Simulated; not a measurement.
# Cd3Se2S: a closer look at a trial structure, part 2 of 3

Aim: for this structure of Cd3Se2S, compute bands, density of states and charges and see how the gap depends on the functional.

DFT PBE, scalar-relativistic, plane waves, PAW. The steps go on from the part before.

### Step 3. The same geometry with r2SCAN

input.yaml reads:

```yaml
crystal:
  lattice:
    - [-2.1594172807, 2.1594172807, 9.1497872498]
    - [2.1594172807, -2.1594172807, 9.1497872498]
    - [2.1594172807, 2.1594172807, -9.1497872498]
  atoms:
    - { symbol: Cd, position: [0.6721625973, 0.6721625973, 0.0] }
    - { symbol: Cd, position: [0.3278374027, 0.3278374027, 0.0] }
    - { symbol: Cd, position: [0.0, 0.0, 0.0] }
    - { symbol: Se, position: [0.4138598077, 0.9138598077, 0.5] }
    - { symbol: Se, position: [0.0861401923, 0.5861401923, 0.5] }
    - { symbol: S, position: [0.75, 0.25, 0.5] }
basis:
  ecutwfc: 500
kpoints:
  mp_grid: { grid: [10, 10, 10] }
  band_path:
    path:
      - [[0.0, 0.0, 0.0], [0.0, 0.0, 0.5], [0.25, 0.25, 0.25], [0.0, 0.5, 0.0], [0.0, 0.0, 0.0], [0.5, 0.5, -0.5], [0.26392487, 0.73607513, -0.26392487]]
      - [[-0.26392487, 0.26392487, 0.26392487], [0.0, 0.0, 0.0]]
      - [[0.0, 0.0, 0.5], [-0.02784974, 0.02784974, 0.5]]
      - [[0.5, 0.5, -0.02784974], [0.5, 0.5, -0.5]]
    npoints: 14
hamiltonian:
  xc: r2scan
scf:
  occupations: { method: gaussian, width: 0.02 }
  n_extra_bands: 15
output:
  forces: true
  stress: true
  eigenvalues: true
  populations: true
  dos: { projected: true, de: 0.02, nscf_kmesh: { grid: [15, 15, 15] } }
  bader: true
```

On the command line:

```sh
dft run input.yaml --threads 1 --pin off --max-ram 2560MiB --backend cpu --events-out ev --progress --plain --runs-dir out
```

The program printed:

```text
Warning: RAYON_NUM_THREADS=1 ignored (pool sized by the plan → 1); use --threads N
basis.fft_grid_basis auto: the FFT boxes are laid along the combinations [[1, 0, 1], [0, 1, 1], [0, 0, 1]] of the cell's own vectors, 4.319, 4.319 and 9.646 Å long. The dense box has 32×32×72 points. Along the cell's own vectors, as sized, it would have 72×72×72, 5.06 times as many. Of the 8 symmetry operations that the crystal satisfies within crystal.symmetry.tolerance (time reversal apart; of a slab, those that keep its plane) the dense box along the cell's own vectors carries 8, and the one as laid loses 6 of those. basis.fft_grid_basis: typed keeps the cell's own vectors: state it where this run's energies or levels are differenced outside the engine with another run's, or held beside a run that keeps those vectors.
scf.n_extra_bands = 15 over 49 filled bands (N_el = 98.0): the run solves 64 bands
Engine: dft, x86_64-unknown-linux-gnu
Pseudopotentials: kind: paw
Pseudopotential: Cd, paw, valence charge 20, recommended cutoff 500 eV (meta_gga), Cd.paw
Pseudopotential: Se, paw, valence charge 16, recommended cutoff 500 eV (meta_gga), Se.paw
Pseudopotential: S, paw, valence charge 6, recommended cutoff 500 eV (meta_gga), S.paw
Functional definition: r2SCAN
  parameter k0 = 0.174
  parameter k1 = 0.065
  parameter a1 = 4.9479
  exchange = r2scan_x(k0 = k0, k1 = k1, a1 = a1)
  correlation = r2scan_c
Crystal: 6 atoms, lattice volume = 170.665 Å³
Basis set: ecut = 500 eV, 4337 PW (Γ), FFT grids on a1+a3, a2+a3, a3, exchange–correlation on 128×128×288 points (64 copies of the dense FFT grid, shifted against one another)
Bands: 64, of which v1, the nominal top of the filled ones, is band 49 counted from 1 (48 counted from 0)
Symmetry: 8 space group operations
Space group: I-4m2 (ITA 119), of the structure as read, at distance tolerance 5.5e-5 Å
k-points: 102 of 1000 (time reversal used)
Non-local potential: Cd, projectors of the file, l = 0: 3, l = 1: 2, l = 2: 2, l = 3: 1
Non-local potential: Se, projectors of the file, l = 0: 2, l = 1: 2, l = 2: 3, l = 3: 1
Non-local potential: S, projectors of the file, l = 0: 2, l = 1: 2, l = 2: 2
PAW form: soft (Blöchl's): semilocal exchange-correlation on the pseudo side does not see the compensation charge
PAW frozen core: Cd, regenerated for the run's functional (the file was generated under x = pbe(κ = 0.804, μ = 0.2195149727645171), c = pbe(β = 0.06672455060314922))
PAW frozen core: Se, regenerated for the run's functional (the file was generated under x = pbe(κ = 0.804, μ = 0.2195149727645171), c = pbe(β = 0.06672455060314922))
PAW frozen core: S, regenerated for the run's functional (the file was generated under x = pbe(κ = 0.804, μ = 0.2195149727645171), c = pbe(β = 0.06672455060314922))
PAW one-centre angular grid: Cd, 590 points (default); XC on 160 Gauss nodes
PAW one-centre angular grid: Se, 590 points (default); XC on 160 Gauss nodes
PAW one-centre angular grid: S, 302 points (default); XC on 160 Gauss nodes
Initial density: superposition of atomic densities (neutral atoms: chi_scale 0, normalization atom), corrected by the library's trained network
Initial wavefunctions: pseudopotential atomic-orbital guess
Functional: x = r2scan, c = r2scan; τ floored in thin density (d = 2e-4 eV/Å³)
SCF iter   1: F=—  HF=-36671.208289 eV  |F-HF|=—  |Δ(HF+E_count)|=         —  Δρ=5.39e-3  dr2=3.04e-2  dr2_τ=4.48e-2  ethr=1.77e-3  ⟨swp⟩=6.1  Hψ=24440  notcnv=0  defer=165
preconditioner: auto → Resta (q_TF=auto, 2.487 Å⁻¹)  ε∞=3.4  [insulator: Δε(μ)=1.100 eV  Ē_g=13.474 eV  σ=0.020 eV  W_gap=1.00  n_scr=50 (ndim 8)  ℏωp=20.9 eV  f_vac=0.196  D(μ)=0.00/eV (n_scr^D=0)  ε∞_Penn≈3.4]
SCF iter   2: F=—  HF=-36671.230441 eV  |F-HF|=—  |Δ(HF+E_count)|=   2.22e-2  Δρ=2.96e-3  dr2=7.33e-3  dr2_τ=1.47e-3  ethr=3.10e-5  ⟨swp⟩=2.6  Hψ=11976  notcnv=0  defer=970
SCF iter   3: F=—  HF=-36671.233497 eV  |F-HF|=—  |Δ(HF+E_count)|=   3.06e-3  Δρ=9.24e-4  dr2=1.13e-3  dr2_τ=9.06e-5  ethr=7.48e-6  ⟨swp⟩=2.3  Hψ=8243  notcnv=0  defer=970
SCF iter   4: F=—  HF=-36671.233882 eV  |F-HF|=—  |Δ(HF+E_count)|=   3.84e-4  Δρ=1.81e-4  dr2=5.77e-5  dr2_τ=4.26e-6  ethr=1.16e-6  ⟨swp⟩=2.0  Hψ=9640  notcnv=0  defer=970
SCF iter   5: F=—  HF=-36671.234043 eV  |F-HF|=—  |Δ(HF+E_count)|=   1.62e-4  Δρ=6.86e-5  dr2=1.21e-5  dr2_τ=2.60e-7  ethr=5.88e-8  ⟨swp⟩=2.0  Hψ=9332  notcnv=0  defer=970
SCF iter   6: F=—  HF=-36671.234049 eV  |F-HF|=—  |Δ(HF+E_count)|=   5.15e-6  Δρ=1.92e-5  dr2=7.09e-7  dr2_τ=2.24e-8  ethr=1.24e-8  ⟨swp⟩=2.0  Hψ=8300  notcnv=0  defer=970
SCF iter   7: F=-36671.234049 eV  HF=-36671.234049 eV  |F-HF|=1.22e-9  |Δ(HF+E_count)|=   2.50e-7  Δρ=6.57e-6  dr2=8.73e-8  dr2_τ=5.29e-9  ethr=1.02e-10  ⟨swp⟩=10.4  Hψ=32169  notcnv=0
SCF 1 converged in 7 iterations: F = -36671.234049 eV  dr2 = 8.73e-8
NSCF: frozen V_eff on 130 k-points
NSCF: frozen V_eff on 288 k-points
SCF converged after 7 iterations
Free energy (F): -36671.234049 eV
Harris-Foulkes:  -36671.234049 eV  (|F-HF|=1.22e-9)
Internal energy: -36671.234049 eV  (E = F + TS)
E sigma→0 (E₀):  -36671.234049 eV
Fermi energy:    6.871431 eV
--- Per-component energies (eV) ---
  E_band       = -2449.240366
  E_kinetic    = 1857.879786
  E_local      = -17314.652156  (includes V_loc(G=0)·N_el)
  E_nonlocal   = -1057.964376
  E_hartree    = 8158.621741
  E_xc         = -791.843140
  E_vxc        = -1041.599833  (∫ρ·V_xc dr)
  E_paw        = -16779.117984  (= ΣΔE_a)
  E_vpaw       = -1276.912198  (= ΣTr[D̂ρ^β])
  E_aug_tail   = -0.000407  (compensation charges beyond the density's cutoff)
  E_vtau       = 66.749275  (kinetic-family band-sum trace: ∫τ·v_τ [+ j·A + Jᵃ·Aᵃ] dr)
  E_ewald      = -10738.823893
  E_core_change = -5.333619  (= ΣΔE_core)
  E_smearing   = -0.000000  (= −TS)
  E_closure    = 0.000000  (closes the sum)
  Σ components = -36671.234049   (vs F -36671.234049, Δ=0.00e0)
--- Forces (eV/Å), atoms counted from 1 ---
  atom   1  Cd     0.00000000     0.00000000    -0.01311547
  atom   2  Cd     0.00000000     0.00000000     0.01311547
  atom   3  Cd     0.00000000     0.00000000    -0.00000000
  atom   4  Se    -0.00000000    -0.00000000    -0.00061086
  atom   5  Se    -0.00000000     0.00000000     0.00061086
  atom   6  S     -0.00000000    -0.00000000     0.00000000
  max |Σ_I F_I| component: 1.73e-17 eV/Å
--- Stress (GPa, compression-positive) ---
       -1.454450       0.000000       0.000000
        0.000000      -1.454450       0.000000
       -0.000000       0.000000      -1.452567
  P = ⅓ Tr σ = -1.4538 GPa (-14.538 kbar)
--- Band table (eV; the first three rows and the last of 102) ---
  k-point 0: bands = ["-97.9291", "-97.9274", "-97.9274", "-58.0978", "-58.0978", "-58.0925", "-58.0923", "-58.0917", "-58.0917", "-58.0834", "-58.0759", "-58.0759", "-40.8524", "-40.8524", "-40.8514", "-40.8514", "-40.8501", "-40.8501", "-40.8450", "-40.8450", "-40.8411", "-40.8410", "-6.3633", "-6.0185", "-6.0136", "-1.6836", "-1.6836", "-1.6788", "-1.4992", "-1.4992", "-1.4895", "-1.4876", "-1.4876", "-1.4536", "-1.3170", "-1.3159", "-1.2783", "-1.2613", "-1.2319", "-1.1642", "3.1839", "3.2746", "4.7375", "4.7375", "5.1329", "5.1329", "6.2834", "6.3243", "6.3243", "7.4183", "10.2233", "10.3302", "10.6058", "10.8338", "12.9771", "12.9771", "12.9816", "14.7525", "14.7553", "15.4978", "15.4978", "15.5742", "15.5742", "16.8364"]
  k-point 1: bands = ["-97.9291", "-97.9274", "-97.9274", "-58.0978", "-58.0978", "-58.0925", "-58.0923", "-58.0918", "-58.0918", "-58.0834", "-58.0759", "-58.0759", "-40.8524", "-40.8524", "-40.8514", "-40.8514", "-40.8501", "-40.8501", "-40.8450", "-40.8449", "-40.8411", "-40.8410", "-6.3190", "-6.0063", "-6.0032", "-1.6631", "-1.6569", "-1.6553", "-1.5272", "-1.5227", "-1.5137", "-1.5060", "-1.4291", "-1.4064", "-1.3219", "-1.3109", "-1.2821", "-1.2676", "-1.1780", "-1.1112", "3.0369", "3.1314", "4.5674", "4.7449", "4.9935", "5.1658", "5.5513", "6.0861", "6.1222", "8.2856", "10.5566", "10.6026", "11.0111", "11.1631", "12.4630", "13.2534", "13.2787", "13.8404", "13.8907", "15.4793", "15.4835", "15.9417", "16.0310", "16.5488"]
  k-point 2: bands = ["-97.9291", "-97.9274", "-97.9274", "-58.0979", "-58.0978", "-58.0925", "-58.0923", "-58.0918", "-58.0918", "-58.0834", "-58.0759", "-58.0759", "-40.8525", "-40.8524", "-40.8514", "-40.8514", "-40.8501", "-40.8501", "-40.8450", "-40.8449", "-40.8411", "-40.8411", "-6.2028", "-5.9762", "-5.9745", "-1.6075", "-1.5981", "-1.5771", "-1.5364", "-1.5306", "-1.5253", "-1.5205", "-1.3676", "-1.3516", "-1.3291", "-1.2990", "-1.2957", "-1.2877", "-1.0557", "-0.9915", "2.7662", "2.8436", "4.1758", "4.3322", "4.4914", "5.1492", "5.2433", "5.6185", "5.6525", "9.4651", "10.9483", "11.0089", "11.5575", "11.9691", "12.1241", "12.8975", "13.0553", "14.0658", "14.0834", "15.0600", "15.1769", "15.2039", "16.3641", "16.3729"]
  k-point 101: bands = ["-97.9291", "-97.9274", "-97.9274", "-58.0978", "-58.0978", "-58.0925", "-58.0923", "-58.0917", "-58.0917", "-58.0834", "-58.0759", "-58.0759", "-40.8524", "-40.8524", "-40.8514", "-40.8514", "-40.8501", "-40.8501", "-40.8450", "-40.8450", "-40.8411", "-40.8410", "-6.2556", "-6.2387", "-5.9025", "-1.6448", "-1.6448", "-1.6067", "-1.6012", "-1.6012", "-1.5881", "-1.4827", "-1.4233", "-1.4233", "-1.3373", "-1.3207", "-1.3065", "-1.2955", "-1.2534", "-0.9476", "2.4951", "4.5250", "4.5250", "4.7861", "4.7912", "5.6844", "5.6844", "5.9543", "5.9543", "9.0850", "9.1249", "9.9841", "10.5663", "11.8579", "11.8816", "13.6741", "13.6741", "13.8204", "13.8204", "15.4388", "15.5097", "15.7898", "17.0906", "17.0906"]
--- Löwdin populations: 6 sites ---
  site symbol       q [e]
     0     Cd     18.7250
     1     Cd     18.7250
     2     Cd     18.7396
     3     Se     17.0874
     4     Se     17.0874
     5      S      7.1069
  spilling = 0.005395 (of n_electrons = 98.000000)
--- Bader charges: 6 sites ---
  site symbol  charge [e]  shift [e]
     0     Cd      0.8830     0.0027
     1     Cd      0.8830     0.0027
     2     Cd      0.8248     0.0024
     3     Se     -0.8257     0.0025
     4     Se     -0.8256     0.0025
     5      S     -0.9396     0.0030
  estimated error of the sums over rays = 2.6e-4 e
```

Run time: 19 min. Hardware: 1 thread of Intel Xeon at 2.50GHz (Skylake/Cascade Lake), shared host; peak memory 2.4 GiB.

Per atom:

```
atom  Löwdin electrons  Bader charge (e)  Bader volume (Å³)
 Cd1             18.73             +0.88               22.2
 Cd2             18.73             +0.88               22.2
 Cd3             18.74             +0.82               22.8
 Se4             17.09             -0.83               35.9
 Se5             17.09             -0.83               35.9
  S6              7.11             -0.94               31.6
```

The Löwdin counts miss 0.53 of the 98 electrons, which the atomic orbitals do not span, so they are no charges.

bands.tsv at the labelled points (eV, zero at the valence-band top; the bands nearest the gap):

```
point  band 46  band 47  band 48  band 49  band 50  band 51  band 52  band 53
    Γ    -1.19    -0.04     0.00     0.00     1.09     3.90     4.01     4.28
    X    -1.99    -1.93    -1.73    -1.69     3.63     4.26     4.77     4.87
    P    -1.88    -1.85    -1.80    -1.72     3.85     4.08     4.47     4.52
    N    -1.08    -0.72    -0.56    -0.54     2.94     3.83     3.91     6.17
    Γ    -1.19    -0.04     0.00     0.00     1.09     3.90     4.01     4.28
    M    -0.64    -0.64    -0.37    -0.37     2.76     2.80     3.66     4.24
    S    -0.93    -0.89    -0.59    -0.51     3.09     3.23     4.32     6.12
   S0    -0.93    -0.89    -0.59    -0.51     3.09     3.23     4.32     6.12
    Γ    -1.19    -0.04     0.00     0.00     1.09     3.90     4.01     4.28
    X    -1.99    -1.93    -1.73    -1.69     3.63     4.26     4.77     4.87
    R    -1.97    -1.88    -1.74    -1.70     3.66     4.29     4.78     4.88
    G    -1.97    -1.88    -1.74    -1.70     3.66     4.29     4.78     4.88
    M    -0.64    -0.64    -0.37    -0.37     2.76     2.80     3.66     4.24
```

Highest filled and lowest empty level along the path:

```
distance (1/Å)  highest filled (eV)  lowest empty (eV)
          0.00                 0.00               1.09
          0.29                -0.39               2.48
          0.59                -1.03               3.82
          0.88                -1.55               3.70
          1.05                -1.69               3.63
          1.10                -1.70               3.68
          1.15                -1.72               3.77
          1.20                -1.72               3.85
          1.41                -1.49               3.94
          1.62                -1.03               4.04
          1.82                -0.66               3.11
          2.03                -0.45               3.05
          2.25                -0.22               2.93
          2.46                -0.06               1.94
          2.68                 0.00               1.09
          2.77                -0.04               1.37
          2.87                -0.17               1.91
          2.97                -0.33               2.49
          3.12                -0.37               2.80
          3.31                -0.36               2.88
          3.51                -0.39               2.87
          3.71                -0.51               3.09
          3.87                -0.42               3.48
          4.09                -0.17               2.82
          4.31                -0.03               1.69
          4.47                -1.69               3.63
          4.49                -1.69               3.63
          4.51                -1.70               3.64
          4.52                -1.70               3.65
          4.60                -1.71               3.80
          4.88                -0.99               4.31
          5.16                -0.29               3.29
          5.43                -0.34               2.78
```

Counts of states by energy window (eV from the valence-band top), total and by projection:

| from | to | total | Cd 5s | Cd 4d | Se 4p | S 3p |
| --- | --- | --- | --- | --- | --- | --- |
| -8 | -7 | 29.90 | 0.10 | 28.79 | 0.43 | 0.26 |
| -7 | -6 | 0.00 | 0.00 | 0.00 | 0.00 | 0.00 |
| -6 | -5 | 0.00 | 0.00 | 0.00 | 0.00 | 0.00 |
| -5 | -4 | 0.23 | 0.06 | 0.00 | 0.09 | 0.08 |
| -4 | -3 | 4.53 | 1.31 | 0.12 | 1.87 | 1.07 |
| -3 | -2 | 2.61 | 0.21 | 0.11 | 1.21 | 0.92 |
| -2 | -1 | 6.58 | 0.12 | 0.26 | 3.83 | 2.09 |
| -1 | 0 | 4.05 | 0.03 | 0.20 | 2.91 | 0.79 |
| 0 | 1 | 0.00 | 0.00 | 0.00 | 0.00 | 0.00 |
| 1 | 2 | 0.06 | 0.03 | 0.00 | 0.01 | 0.00 |
| 2 | 3 | 0.45 | 0.25 | 0.00 | 0.07 | 0.03 |
| 3 | 4 | 2.32 | 1.11 | 0.00 | 0.34 | 0.16 |
| 4 | 5 | 3.84 | 1.42 | 0.01 | 0.54 | 0.26 |
| 5 | 6 | 3.34 | 0.44 | 0.00 | 0.24 | 0.12 |
| 6 | 7 | 3.25 | 0.08 | 0.00 | 0.08 | 0.03 |

A further 50 or so states lie below the table's range.

(Continued in part 3 of 3.)
